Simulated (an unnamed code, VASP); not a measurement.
LiBr in VASP and in the unnamed code

INCAR

```
SYSTEM = LiBr
PREC = Accurate
ENCUT = 600
EDIFF = 1E-7
ISMEAR = 0
SIGMA = 0.02
LREAL = .False.
LASPH = .True.
NELM = 100
ALGO = Normal
ISIF = 3
LWAVE = .False.
LCHARG = .False.
GGA = PE
IBRION = 2
NSW = 100
EDIFFG = -0.01
```

The input KPOINTS:

```
regular mesh
0
Gamma
  6 6 4
  0 0 0
```

Contents of POSCAR:

```
LiBr
1.0
    3.8623224056     -0.0000000030      0.0000000000
   -1.9311612002      3.3448693223      0.0000000000
    0.0000000000      0.0000000000      6.4596160719
Li Br
2 2
Direct
    0.0000000000      0.0000000000      0.0000000000
    0.0000000000      0.0000000000      0.5000000000
    0.3333333333      0.6666666667      0.7500000000
    0.6666666667      0.3333333333      0.2500000000
```

Input for the unnamed code:

```yaml
crystal:
  lattice:
    - [3.8623224056, -3.0e-09, 0.0]
    - [-1.9311612002, 3.3448693223, 0.0]
    - [0.0, 0.0, 6.4596160719]
  atoms:
    - { symbol: Li, position: [0.0, 0.0, 0.0] }
    - { symbol: Li, position: [0.0, 0.0, 0.5] }
    - { symbol: Br, position: [0.3333333333, 0.6666666667, 0.75] }
    - { symbol: Br, position: [0.6666666667, 0.3333333333, 0.25] }
basis:
  ecutwfc: 420
kpoints:
  mp_grid: { grid: [6, 6, 4] }
hamiltonian:
  xc: pbe
scf:
  occupations: { method: gaussian, width: 0.02 }
output:
  forces: true
  stress: true
  eigenvalues: true
relax:
  adjacent_minimum: "off"
  f_tol: 0.01
  max_steps: 80
  cell: { stress_tol: 0.05 }
```

Alike in both runs: task relaxation of cell and atoms; functional PBE; k mesh 6 × 6 × 4; occupations gaussian, width 0.02 eV; no spin polarisation.

```csv
,VASP,unnamed code
version,VASP 6.6.1,unnamed code
potentials or method,"VASP PAW PBE potentials, release 64 (Li_sv, Br)","scalar-relativistic, plane waves, PAW"
plane-wave cutoff (eV),600,420
valence electrons in the cell,20,20
```

```tsv
	VASP	unnamed code	unnamed code less VASP
gap on the k mesh at the Fermi level, each at its own relaxed structure (eV)	4.91	4.89	-0.016
relaxed volume (Å³/atom)	20.84	20.86	+0.027
relaxed cell length with the largest relative difference (Å)	6.456	6.460	+0.0032
```

Caveats: the cutoff is under 1.25 times the usual one of these potentials, so pressure, stress and relaxed cells hold a basis-set (Pulay) error (VASP). A hybrid or GW would open this gap; PBE tends to underestimate it.

Time and hardware:

|  | VASP | unnamed code |
| --- | --- | --- |
| wall time | not given | 1.8 s |
| run on | 1 core | 1 thread |
| processor | Intel Xeon Platinum 8488C (Sapphire Rapids) | Intel Xeon 6975P-C (Granite Rapids) |
| launch command | `mpirun -np 1 vasp_std > vasp.out` | `dft run input.yaml --threads 1 --pin off --max-ram 2048MiB --backend cpu --events-out ev --progress --plain --runs-dir out` |

Each time is that of a single run on a shared host, so it is rough. The unnamed code's time covers its whole relaxation, of 2 steps. The unnamed code was a development build. These times show the scale of the cost.
